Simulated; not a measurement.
Level of theory: DFT PBE, scalar-relativistic, plane waves, PAW. Cutoff 420 eV, Γ-centred meshes of about 0.25 Å⁻¹ or finer for metals and 0.3 Å⁻¹ for insulators (2π included), Gaussian smearing. No spin polarisation.

Relaxed structures of TiMo4, with energies over the first row. Coordination counts all near atoms (those within 1.25 times the shortest distance at each site; a plus sign parts nearer from farther groups).

```json
{"#": "1", "form": "R-3m", "sites": "Ti 3a; Mo 6c, 6c", "V (Å³/atom)": "15.8", "coordination": "Ti 8+6, Mo 8+6", "ΔE (meV/atom)": "0"}
{"#": "2", "form": "I4/m", "sites": "Ti 2a; Mo 8h", "V (Å³/atom)": "15.8", "coordination": "Ti 8+6, Mo 8+6", "ΔE (meV/atom)": "14"}
{"#": "3", "form": "I4/mmm", "sites": "Ti 2a; Mo 4e, 4e", "V (Å³/atom)": "15.8", "coordination": "Ti 8+6, Mo 8+6", "ΔE (meV/atom)": "21"}
{"#": "4", "form": "Fmmm", "sites": "Ti 4a; Mo 8i, 8i", "V (Å³/atom)": "15.9", "coordination": "Ti 8+6, Mo 8+6", "ΔE (meV/atom)": "89"}
```

A further structure, relaxed alike:

Space group C2/m (No. 12). a = 12.916 Å, b = 4.442 Å, c = 2.780 Å, α = 90.00°, β = 98.06°, γ = 90.00°
| atom | site | symmetry | x | y | z |
| --- | --- | --- | --- | --- | --- |
| Ti | 2a | 2/m | 0.0000 | 0.0000 | 0.0000 |
| Mo | 4i | m | 0.8007 | 0.0000 | 0.2083 |
| Mo | 4i | m | 0.8988 | 0.5000 | 0.5903 |

Question: Place it among the others.

Answer: It falls between rows 3 and 4, 39 meV/atom above row 1, with space group C2/m (No. 12) and 15.8 Å³/atom. Counting all near atoms, this cell and row 1 both have Ti 8+6, Mo 8+6. Ti has 6 Mo at 2.72–2.74 Å, 2 Ti at 2.78 Å and 6 Mo at 3.14–3.15 Å; Mo on its first site has 7 Mo at 2.70–2.78 Å, 1 Ti at 2.72 Å, 5 Mo at 3.14–3.18 Å and 1 Ti at 3.14 Å; Mo on its second site has 6 Mo at 2.70–2.78 Å, 2 Ti at 2.74 Å, 2 Ti at 3.15 Å and 4 Mo at 3.16–3.22 Å.

The k mesh leaves some 4 meV/atom of noise in the energy of each metallic cell. Trial moments fell under 0.15 μB along the way in R-3m, I4/m, I4/mmm, C2/m and Fmmm; another start might hold them. With atoms moved at random, row 1 came back. Row 2, row 3, row 4 and the further cell had no clear such test and can be saddle points.

Wall time of the runs, where recorded: PBE single point (5 runs, 5 atoms), 25 to 42 s each on one thread; PBE cell relaxation (5 runs, 5 atoms), 1.8 to 5.4 min each on one thread; PBE phonon run, 7.5 min on 3 threads. They ran on Arm Neoverse V2. Launch command of the longest: `dft run input.yaml --threads 3 --pin off --max-ram 7680MiB --backend cpu --events-out ev --progress --plain --runs-dir out`. Each time covers all that its run computed. The hosts were shared, and the program was a development build.
